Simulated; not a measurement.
An input for a plane-wave PAW code:

```yaml
crystal:
  lattice:
    - [3.5403574092, 0.0, 0.0]
    - [0.0, 3.5403574092, 0.0]
    - [0.0, 0.0, 3.5403574092]
  atoms:
    - { symbol: "Y", position: [0.0056491472, 0.0, 0.0] }
    - { symbol: Si, position: [0.5, 0.5, 0.5] }
basis:
  ecutwfc: 420
  ecutrho_ratio: 4
kpoints:
  mp_grid: { grid: [10, 10, 10] }
hamiltonian:
  xc: pbe
scf:
  occupations: { method: gaussian, width: 0.05 }
output:
  forces: true
  stress: true
  eigenvalues: true
```

Launched as:
```sh
dft run input.yaml --threads 2 --pin off --max-ram 2662MiB --backend cpu --events-out ev --progress --plain --runs-dir out
```

This is a trial structure made by placing the elements on a prototype's sites, so it needn't be the stable form.

Task: About how long does the run take on 2 threads of Arm Neoverse V2, with other jobs on the host, and how much memory does it need?

Result: About 2.8 s, with a peak of 0.36 GiB.

Output, machine lines left out:

```
Pseudopotentials: kind: paw
Pseudopotential: Y, paw, valence charge 11, recommended cutoff 420 eV (normal), Y.paw
Pseudopotential: Si, paw, valence charge 4, recommended cutoff 420 eV (normal), Si.paw
Crystal: 2 atoms, lattice volume = 44.375 Å³
Basis set: ecut = 420 eV, 847 PW (Γ), exchange–correlation on 48×48×48 points (8 copies of the dense FFT grid, shifted against one another)
Bands: 12, of which v1, the nominal top of the filled ones, is band 8 counted from 1 (7 counted from 0)
Symmetry: 8 space group operations
Space group: P4mm (ITA 99), of the structure as read, at distance tolerance 3.5e-5 Å
k-points: 126 of 1000 (time reversal used)
Initial density: superposition of atomic densities (neutral atoms: chi_scale 0, normalization atom), corrected by the library's trained network
Initial wavefunctions: pseudopotential atomic-orbital guess
Functional: x = pbe(κ = 0.804, μ = 0.21951), c = pbe(β = 0.06672)
```

SCF trace (energy estimate counted from the last row):
| iteration | ΔE (eV) | density residual (eV) |
| --- | --- | --- |
| 1 | -2.1e-03 | 8.95e-3 |
| 2 | -1.9e-04 | 1.46e-3 |
| 3 | 1.1e-05 | 5.04e-5 |
| 4 | 0.000 | 6.09e-7 |
| 5 | 0.000 | 7.08e-8 |
| 6 | 0.000 | 5.17e-9 |

```
SCF 1 converged in 6 iterations: F = -4485.333830 eV  dr2 = 5.17e-9
SCF converged after 6 iterations
Free energy (F): -4485.333830 eV
E sigma→0 (E₀):  -4485.331772 eV
Entropy (-TS):   -0.004116 eV (-2.058 meV/atom)
Fermi energy:    10.478422 eV
--- Forces (eV/Å), atoms counted from 1 ---
  atom   1  Y     -0.06039474     0.00000000     0.00000000
  atom   2  Si     0.06039401     0.00000000     0.00000000
--- Stress (GPa, compression-positive) ---
       -0.009924       0.000000       0.000000
        0.000000       0.011199       0.000000
        0.000000       0.000000       0.011199
  P = ⅓ Tr σ = 0.0042 GPa (0.042 kbar)
```

In short (PBE): pressure 0.0 GPa, gap on the mesh zero (metallic), largest force component 0.060 eV/Å.

The cell is a metal with an odd number of electrons, and spin polarisation wasn't tried. A displaced or strained copy of the relaxed cell lay 3.2 meV/atom lower, so the structure isn't a true minimum at this level, unless the mesh, which matters in a metal, makes it so.
